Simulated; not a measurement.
Theory: DFT PBE, scalar-relativistic, plane waves, PAW. All cells share a 420 eV cutoff and Γ-centred k meshes spaced at most about 0.3 Å⁻¹ (about 0.25 or finer for metals, 2π included). No spin polarisation in the final relaxations.

These are static total energies at zero pressure. All come from trial cells, and lower structures may exist.

Problem. Which of these relaxed structures of In₂Bi is the lowest in energy?
A.

```cif
data_structure
_symmetry_space_group_name_H-M 'Fm-3m'
_symmetry_Int_Tables_number 225
_cell_length_a 7.5382
_cell_length_b 7.5382
_cell_length_c 7.5382
_cell_angle_alpha 90.000
_cell_angle_beta 90.000
_cell_angle_gamma 90.000
_cell_volume 428.35
loop_
_atom_site_label
_atom_site_type_symbol
_atom_site_symmetry_multiplicity
_atom_site_Wyckoff_symbol
_atom_site_fract_x
_atom_site_fract_y
_atom_site_fract_z
_atom_site_occupancy
In1 In 8 c 0.25000 0.75000 0.75000 1
Bi1 Bi 4 a 0.00000 0.00000 0.00000 1
```

B.

```cif
data_structure
_symmetry_space_group_name_H-M 'R-3m:H'
_symmetry_Int_Tables_number 166
_cell_length_a 4.8556
_cell_length_b 4.8556
_cell_length_c 15.0663
_cell_angle_alpha 90.000
_cell_angle_beta 90.000
_cell_angle_gamma 120.000
_cell_volume 307.62
loop_
_atom_site_label
_atom_site_type_symbol
_atom_site_symmetry_multiplicity
_atom_site_Wyckoff_symbol
_atom_site_fract_x
_atom_site_fract_y
_atom_site_fract_z
_atom_site_occupancy
In1 In 6 c 0.33333 0.66667 0.89533 1
Bi1 Bi 3 a 0.00000 0.00000 0.00000 1
```

Solution. B. It has space group R-3m (No. 166); the next, A, with the fluorite type, space group Fm-3m (No. 225), lies 24 meV/atom higher. Counting all near atoms (those within 1.25 times the shortest distance at each site; a plus sign parts nearer from farther groups), the lowest has In 7, Bi 8 and the next has In 4+6, Bi 8. Even the lowest lies +0.05 eV/atom against the elements.

These runs have no spin–orbit coupling, which can matter for Bi. Cells relaxed within their symmetry can be saddle points. The R-3m cell of In2Bi came from shaking the Fm-3m one. The part of the Crystallography Open Database at hand lists In2Bi in space group No. 194, which no cell shown has. Some types were kept out of the candidates beforehand, so the set may lack a known form.

Timing: of two of the runs behind this (PBE cell relaxation; inputs of 3 atoms), the shorter took 6.7 s of wall time and the longer 45 s, on one thread of AMD EPYC 9R45 (Zen 5). Launch command: `dft run input.yaml --threads 1 --pin off --max-ram 3072MiB --backend cpu --events-out ev --progress --plain --runs-dir out`. The hosts were shared, so the times are rough. The program was a development build.
